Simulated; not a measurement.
All numbers below come from an electronic-structure code, DFT PBE, scalar-relativistic, plane waves, PAW. Settings: cutoff 420 eV, Γ-centred meshes spaced at most about 0.3 Å⁻¹, and about 0.25 Å⁻¹ or finer for metals (2π included), Gaussian smearing. Spin is collinear.

Temperature and zero-point effects are left out.

**Question.** Order these relaxed structures of Ni₂Pt₃ by energy, lowest first, with the energy over the lowest of them.
A.
(parallel moments up to 0.9 μB)
```
CELL_PARAMETERS angstrom
2.73542 0.00000 0.00000
-1.36771 2.36894 0.00000
0.00000 0.00000 21.76323
ATOMIC_POSITIONS crystal
Ni 0.00000 0.00000 0.00000
Ni 0.33333 0.66667 0.30594
Ni 0.33333 0.66667 0.50000
Ni 0.33333 0.66667 0.69407
Pt 0.00000 0.00000 0.20938
Pt 0.00000 0.00000 0.40302
Pt 0.00000 0.00000 0.59698
Pt 0.00000 0.00000 0.79062
Pt 0.33333 0.66667 0.09676
Pt 0.33333 0.66667 0.90324
```

B.
(parallel moments up to 0.8 μB)
```
CELL_PARAMETERS angstrom
1.36214 0.78643 10.92499
-1.36214 0.78643 10.92499
0.00000 -1.57287 10.92499
ATOMIC_POSITIONS crystal
Ni 0.19530 0.19530 0.19530
Ni 0.80470 0.80470 0.80470
Pt 0.00000 0.00000 0.00000
Pt 0.40703 0.40703 0.40703
Pt 0.59297 0.59297 0.59297
```

C.
(parallel moments up to 0.9 μB)
```
CELL_PARAMETERS angstrom
2.72144 0.00000 0.00000
-1.36072 2.35683 0.00000
0.00000 0.00000 22.00605
ATOMIC_POSITIONS crystal
Ni 0.33333 0.66667 0.04262
Ni 0.33333 0.66667 0.45738
Ni 0.66667 0.33333 0.54262
Ni 0.66667 0.33333 0.95738
Pt 0.33333 0.66667 0.25000
Pt 0.33333 0.66667 0.63886
Pt 0.33333 0.66667 0.86114
Pt 0.66667 0.33333 0.13886
Pt 0.66667 0.33333 0.36114
Pt 0.66667 0.33333 0.75000
```

**Answer.** A (0 meV/atom), B (12 meV/atom), C (52 meV/atom). Forms: A P-6m2; B R-3m; C P6_3/mmc. Counting all near atoms (those within 1.25 times the shortest distance at each site): A has Ni 12, Pt 12; B has Ni 12, Pt 12; C has Ni 12, Pt 12. All come from invented guesses. Shaken at random and relaxed again, A came back.

For metals, differences of a few meV/atom aren't resolved. These runs have no spin–orbit coupling, which can matter for Pt. Another magnetic order may lie lower. Cells without such a test can be saddle points. Some structure types and database cells were kept out of the candidates from the start, so a known form may be missing.
